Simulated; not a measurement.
Theory: DFT PBE, scalar-relativistic, plane waves, PAW. All cells share a 420 eV cutoff and Γ-centred k meshes spaced about 0.3 Å⁻¹ or finer (0.25 for metals, 2π included). Collinear spin where magnetic atoms keep a moment.

These are static total energies at zero pressure.

Compare these two cells of NbAg3Te3, each relaxed at this level.

A. (no moments)

```
Nb Ag Te
1.0
     3.35373    0.00000    0.00000
     0.00000    5.40675    0.00000
     0.00000    0.00000   10.49731
Nb Ag Te
1 3 3
Direct
  0.50000 0.00000 0.00000
  0.00000 0.50000 0.72330
  0.00000 0.50000 0.27670
  0.00000 0.50000 0.00000
  0.50000 0.50000 0.50000
  0.00000 0.00000 0.20999
  0.00000 0.00000 0.79001
```

B. (no moments)

```
Nb Ag Te
1.0
     5.18797    0.00000    0.00000
     0.00000    5.18797    0.00000
     0.00000    0.00000    6.30662
Nb Ag Te
1 3 3
Direct
  0.50000 0.50000 0.10874
  0.50000 0.00000 0.40196
  0.00000 0.50000 0.40196
  0.50000 0.50000 0.58719
  0.00000 0.00000 0.60834
  0.50000 0.00000 0.95429
  0.00000 0.50000 0.95429
```

Task: Which would you expect to be lower, and how large is the difference?

Result: A is lower, by 11 meV/atom. A has space group Pmmm (No. 47), 27.2 Å³/atom and no gap on its mesh; B has space group P4mm (No. 99), 24.2 Å³/atom and no gap. Counting Te atoms around Ag and Nb (those within 1.25 times the shortest such distance or 1.15 times the sum of covalent radii; a plus sign parts nearer from farther groups; the shortest distance is added where it is long for a bond; a slash parts the counts of unlike sites), A has Nb 4, Ag 4/4 from 3.5 Å and B has Nb 4, Ag 3+1/8 from 3.5 Å. The lower one is the more open, so pressure narrows the difference. Even the lower one lies +0.13 eV/atom against the reference forms of the elements (uncorrected), so neither is stable at this level. In A, Nb is surrounded by 4 Te at 2.77 Å, 4 Ag at 3.18 Å and 2 Nb at 3.35 Å; Ag on a site of symmetry mm2 has 4 Te at 2.79–2.88 Å, 1 Ag at 2.90 Å and 2 Ag at 3.35 Å; Te on a site of symmetry mmm is surrounded by 4 Ag at 2.88 Å and 2 Te at 3.35 Å; 2 more sites not described. In B, around Nb lie 4 Te at 2.77 Å and 6 Ag at 3.02–3.29 Å; Ag on a site of symmetry 2mm has 3 Te at 2.82–2.90 Å, 2 Ag at 2.84 Å, 2 Nb at 3.19 Å, 1 Te at 3.48 Å and 4 Ag at 3.67 Å; Te on a site of symmetry 4mm is surrounded by 4 Ag at 2.90 Å, 4 Te at 3.39 Å and 4 Ag at 3.67 Å; 2 more sites not described. Both come from trial cells of a structure search, whose lowest cell (R3m, 25.3 Å³/atom) lies 61 meV/atom below the lower of the two.

The k mesh leaves some 4 meV/atom of noise in the energy of each metallic cell. Spin–orbit coupling, which can matter for Te, is left out. Trial moments fell under 0.15 μB along the way in Pmmm and P4mm; another start might hold them. Cells relaxed within their symmetry can be saddle points. Some candidate types were left out of the draw beforehand, so a known form may be missing.

Wall times with 7 atoms in the input, where recorded: PBE single point (2 runs), 64 to 74 s each on one thread; PBE cell relaxation (3 runs), 30 s to 14 min each on 1 to 4 threads. They ran on AMD EPYC 7R43 (Zen 3). Launch command of the longest: `dft run input.yaml --threads 1 --pin off --max-ram 2560MiB --backend cpu --events-out ev --progress --plain --runs-dir out`. Each time covers all that its run computed. The hosts were shared, and the program was a development build.
